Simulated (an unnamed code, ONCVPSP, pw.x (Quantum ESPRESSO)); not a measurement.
What a changed setting does to a pw.x run (fcc Ni)

Potential: optimised norm-conserving Vanderbilt (ONCV), ONCVPSP 4.0.1.1 (patched build), PBEsol; core [Ar], reference 3d8 4s2; waves: 4s: rc 2.35 bohr, ncon 4, nbas 7, qcut 3.3 1/bohr, 1 projector; p scattering state at 0.2 Ha: rc 2.30 bohr, ncon 5, nbas 9, qcut 3.9 1/bohr, 2 projectors, debl 1.9 Ha; 3d: rc 1.50 bohr, ncon 4, nbas 9, qcut 11.5 1/bohr, 3 projectors, debl 3.2 Ha; local part: polynomial inside 1.25 bohr (lpopt 3, dvloc0 1 Ha); core correction: none. In the p channel the program set the typed energies aside and used 0.050, 1.950 Ha.

The reference run (k-mesh 16³, cutoffs 130/520 Ry, Fermi–Dirac 0.01 Ry, mixing_beta 0.4, conv_thr 1e-9, no spin) gives -1.62 GPa at 10.407 Å³/atom, where all-electron LAPW gives -0.77 GPa. This run, with its own iteration cap, changes mixing_beta to 0.002, a wrong or extreme entry chosen on purpose.

```
&control
  calculation='scf', prefix='x', pseudo_dir='./', outdir='./tmp', tstress=.true., disk_io='none'
/
&system
  ibrav=0, nat=1, ntyp=1, ecutwfc=130, ecutrho=520, nbnd=12,
  occupations='smearing', smearing='fd', degauss=0.01
/
&electrons
  conv_thr=1e-09, mixing_beta=0.002, electron_maxstep=70
/
ATOMIC_SPECIES
Ni 1.0 Ni.UPF
CELL_PARAMETERS angstrom
  0.00000000 1.73286682 1.73286682
  1.73286682 0.00000000 1.73286682
  1.73286682 1.73286682 0.00000000
ATOMIC_POSITIONS crystal
Ni 0.0000 0.0000 0.0000
K_POINTS automatic
16 16 16 0 0 0
```

```bash
pw.x < Ni.scf.in > Ni.scf.out
```

Problem. How does the run end?

Solution. It converges in 14 iterations; the free energy moves by +0.0 meV/atom and the pressure by +0.01 GPa. The result is that of the reference run.

```
Message from routine setup:
     using ibrav=0 with symmetry is DISCOURAGED, use correct ibrav instead
     lattice parameter (alat)  =       4.6310  a.u.
     unit-cell volume          =      70.2299 (a.u.)^3
     number of electrons       =        10.00
     number of Kohn-Sham states=           12
     kinetic-energy cutoff     =     130.0000  Ry
     charge density cutoff     =     520.0000  Ry
     scf convergence threshold =      1.0E-09
     Exchange-correlation= PBESOL
     number of k points=   145  Fermi-Dirac smearing, width (Ry)=  0.0100
     iteration #  1     ecut=   130.00 Ry     beta= 0.00
     total energy              =     -73.74715429 Ry
     estimated scf accuracy    <       0.00115540 Ry
     iteration #  2     ecut=   130.00 Ry     beta= 0.00
     total energy              =     -73.74715354 Ry
     estimated scf accuracy    <       0.00115746 Ry
     iteration #  3     ecut=   130.00 Ry     beta= 0.00
     total energy              =     -73.74726781 Ry
     estimated scf accuracy    <       0.00119537 Ry
     [... 8 iterations left out ...]
     iteration # 12     ecut=   130.00 Ry     beta= 0.00
     total energy              =     -73.74729810 Ry
     estimated scf accuracy    <       0.00000002 Ry
     iteration # 13     ecut=   130.00 Ry     beta= 0.00
     total energy              =     -73.74729810 Ry
     estimated scf accuracy    <          5.3E-09 Ry
     iteration # 14     ecut=   130.00 Ry     beta= 0.00
     the Fermi energy is    14.4756 ev
!    total energy              =     -73.74729810 Ry
     estimated scf accuracy    <          9.5E-10 Ry
     smearing contrib. (-TS)   =      -0.01002487 Ry
     The total energy is F=E-TS. E is the sum of the following terms:
     one-electron contribution =      -7.57580875 Ry
     hartree contribution      =      16.58871152 Ry
     xc contribution           =     -12.74466557 Ry
     ewald contribution        =     -70.00551043 Ry
     convergence has been achieved in  14 iterations
          total   stress  (Ry/bohr**3)                   (kbar)     P=      -16.13
     Message from routine punch:
     Nothing written, as per user request (disk_io='none')
```

The run took about 69 s on one core of a shared host (Intel(R) Xeon(R) Platinum 8259CL CPU @ 2.50GHz, 96 threads, 755 GiB, load 64).

The version of Quantum ESPRESSO was 7.5.
